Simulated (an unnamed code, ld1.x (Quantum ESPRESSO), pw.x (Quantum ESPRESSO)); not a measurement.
# From atom to crystal: TM potential for Li

| Item | Value |
| --- | --- |
| Element | Li (Z = 3) |
| Generator | ld1.x (Quantum ESPRESSO) 7.5 |
| Type | norm-conserving Troullier–Martins (Kleinman–Bylander form) |
| Functional | PBE |
| Relativity | scalar-relativistic |
| Frozen core | [He] |
| Valence charge | 1 |
| Reference configuration | 2s1 2p0 |
| Partial waves | 2p (bound, empty): rc 4.20 bohr; 3d channel at 0.4 Ry: rc 3.35 bohr; 2s (bound): rc 2.40 bohr |
| Local potential | the s channel |
| Core correction | none |

Crystal test: bcc Li in pw.x 7.5, no spin, 13³ k-points, Fermi–Dirac smearing 0.01 Ry, cutoffs 35/140 Ry. The reference is all-electron LAPW (unnamed code) with the same functional, mesh and smearing; V0 and B0 come from Birch–Murnaghan fits to the pressures at five volumes. Errors are pseudo minus all-electron; Δ is the rms difference of the E(V) curves that follow from these fits, minima aligned, over ±6 % about the mean V0. Mesh and smearing are coarse, so the numbers serve the comparison and aren't converged zero-temperature values; the lattice is a test structure that the element need not adopt.

```csv
V (Å³/atom),P all-electron (GPa),P pseudo (GPa)
19.352,0.71,-0.35
19.862,0.30,-0.65
20.371,-0.05,-0.92
20.880,-0.38,-1.16
21.390,-0.67,-1.37
```

All-electron: a0 = 3.436 Å (V0 = 20.29 Å³/atom), B0 = 13.8 GPa.

Pseudopotential: mean pressure error (GPa): -0.87. The pressure does not cross zero within the volumes sampled, so no fit is given. The largest radius (4.20 bohr) exceeds half the bond length (2.82 bohr), so the spheres overlap, which is one possible source of error among others. This is a poor potential for the solid.

Task: At the middle volume, how do free energy and pressure move when the wave cutoff is lowered (ecutrho kept at four times it)?

Result:

```json
{"cutoff (Ry)": "16", "shift of F (meV/atom)": "+0.6", "shift of P (GPa)": "-0.02"}
{"cutoff (Ry)": "21", "shift of F (meV/atom)": "+0.1", "shift of P (GPa)": "-0.00"}
{"cutoff (Ry)": "28", "shift of F (meV/atom)": "+0.0", "shift of P (GPa)": "+0.00"}
```

Input at the middle volume:

```
&control
  calculation='scf', prefix='x', pseudo_dir='./', outdir='./tmp', tstress=.true., disk_io='low'
/
&system
  ibrav=0, nat=1, ntyp=1, ecutwfc=35, ecutrho=140, nbnd=7,
  occupations='smearing', smearing='fd', degauss=0.01
/
&electrons
  conv_thr=1e-09, mixing_beta=0.4, electron_maxstep=70
/
ATOMIC_SPECIES
Li 1.0 Li.UPF
CELL_PARAMETERS angstrom
  -1.72048458 1.72048458 1.72048458
  1.72048458 -1.72048458 1.72048458
  1.72048458 1.72048458 -1.72048458
ATOMIC_POSITIONS crystal
Li 0.0000 0.0000 0.0000
K_POINTS automatic
13 13 13 0 0 0
```

```bash
pw.x < Li.scf.in > Li.scf.out
```

Lines of the output:

```
Message from routine setup:
     using ibrav=0 with symmetry is DISCOURAGED, use correct ibrav instead
     lattice parameter (alat)  =       5.6313  a.u.
     unit-cell volume          =     137.4703 (a.u.)^3
     number of electrons       =         1.00
     number of Kohn-Sham states=            7
     kinetic-energy cutoff     =      35.0000  Ry
     charge density cutoff     =     140.0000  Ry
     scf convergence threshold =      1.0E-09
     Exchange-correlation= PBE
     number of k points=    84  Fermi-Dirac smearing, width (Ry)=  0.0100
     iteration #  1     ecut=    35.00 Ry     beta= 0.40
     total energy              =      -0.52364020 Ry
     estimated scf accuracy    <       0.00024748 Ry
     iteration #  2     ecut=    35.00 Ry     beta= 0.40
     total energy              =      -0.52398237 Ry
     estimated scf accuracy    <       0.00009337 Ry
     iteration #  3     ecut=    35.00 Ry     beta= 0.40
     total energy              =      -0.52401427 Ry
     estimated scf accuracy    <       0.00000013 Ry
     iteration #  4     ecut=    35.00 Ry     beta= 0.40
     total energy              =      -0.52401459 Ry
     estimated scf accuracy    <       0.00000005 Ry
     iteration #  5     ecut=    35.00 Ry     beta= 0.40
     total energy              =      -0.52401465 Ry
     estimated scf accuracy    <          3.5E-09 Ry
     iteration #  6     ecut=    35.00 Ry     beta= 0.40
     the Fermi energy is     0.4305 ev
!    total energy              =      -0.52401465 Ry
     estimated scf accuracy    <          5.8E-10 Ry
     smearing contrib. (-TS)   =      -0.00214480 Ry
     The total energy is F=E-TS. E is the sum of the following terms:
     one-electron contribution =       0.39703538 Ry
     hartree contribution      =       0.00123862 Ry
     xc contribution           =      -0.36047605 Ry
     ewald contribution        =      -0.55966780 Ry
     convergence has been achieved in   6 iterations
          total   stress  (Ry/bohr**3)                   (kbar)     P=       -9.18
```

The run at the middle volume (84 k-points, 6 iterations) took about 3.7 s on one core of a shared host (Neoverse-V1, 32 threads, 247 GiB, load 27).
